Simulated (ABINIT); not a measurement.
**TiP: single point with PBEsol**

TiP:

```
CELL_PARAMETERS angstrom
0.00000 2.77530 2.77530
2.77530 0.00000 2.77530
2.77530 2.77530 0.00000
ATOMIC_POSITIONS crystal
Ti 0.50000 0.50000 0.50000
P 0.25000 0.25000 0.25000
```

The cell was built by a generator and needn't be a form met in nature.

| Quantity | Value |
| --- | --- |
| Program | ABINIT 10.8.3 (patched build) |
| Task | single point |
| Functional | PBEsol |
| Potentials or basis | unnamed-code PAW PBE default generated set, frozen core |
| Cutoff | 419 eV |
| k mesh | 6 × 6 × 6 |
| Occupations | fermi-dirac, width 0.05 eV |
| Spin | no spin polarisation |

- Pressure: -2.8 GPa
- Band gap on the k mesh: none (metal or under the smearing width)

Levels at points of the mesh, in eV from the Fermi level:
| k point | band 6 | band 7 | band 8 | band 9 | band 10 | band 11 |
| --- | --- | --- | --- | --- | --- | --- |
| (0.00, 0.00, 0.00) | -2.62 | -2.62 | -2.62 | 0.51 | 0.51 | 3.59 |
| (0.50, 0.00, 0.00) | -4.16 | -2.32 | -2.32 | 0.78 | 0.78 | 0.95 |
| (0.50, 0.50, 0.00) | -4.28 | -1.81 | -1.81 | -0.60 | 1.07 | 1.17 |

Wall time 30 s on 1 thread of Intel(R) Xeon(R) 6975P-C (Granite Rapids) (shared host), peak memory 0.25 GiB.

Caveat: the PAW data sets were made with another functional, which shifts forces and pressure a little; the atomic spheres overlap.
